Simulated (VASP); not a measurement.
Write the native input for VASP 6.6.1 that does the following.

- Task: single point
- Functional: PBE
- Potentials or basis: VASP PAW PBE potentials, release 64 (Pd)
- Cutoff: 700 eV
- k mesh: 19 × 19 × 7
- Occupations: methfessel-paxton, width 0.1 eV
- Spin: no spin polarisation
- Dipole correction: no
- Further INCAR settings: ALGO = Fast; EDIFF = 1e-06

The structure of Pd (an interface model) lies in POSCAR:

```
Pd                                      
1.0
    2.7855623000      0.0000000000      0.0000000000
   -1.3927812000      2.4123677800      0.0000000000
    0.0000000000      0.0000000000     11.4208107400
  Pd            
     5
Direct
     0.0000000000000000    0.0000000000000000    0.0007543711479991
     0.3333330000000032    0.6666669999999968    0.2011282496872623
     0.6666669999999968    0.3333330000000032    0.3999999600000024
     0.0000000000000000    0.0000000000000000    0.5988716803127362
     0.3333330000000032    0.6666669999999968    0.7992455588519993
```

The cell was built by a generator and needn't be a form met in nature.

The input as run:

INCAR

```
  PREC = Accurate
  ENCUT = 700
  EDIFF = 1E-6
  ISMEAR = 1
  SIGMA = 0.1
  LREAL = F
  LASPH = T
  NELM = 100
  ALGO = Fast
  ISIF = 2
  LWAVE = F
  LCHARG = F
  GGA = PE
  KPAR = 2
```

KPOINTS

```
Automatic mesh
0
Gamma
  19 19 7
```

Potentials or basis: VASP PAW PBE potentials, release 64 (Pd).

Command:

```sh
$ cat potpaw_PBE.64/Pd/POTCAR > POTCAR
$ mpirun -np 2 vasp_std > vasp.out
```

Results of the run:

```json
{"Pressure": "-0.4 GPa"}
```

It took 7.6 min on 2 MPI ranks on AMD EPYC 7R13 Processor (Zen 3), on a shared host, peak memory 0.69 GiB a rank.
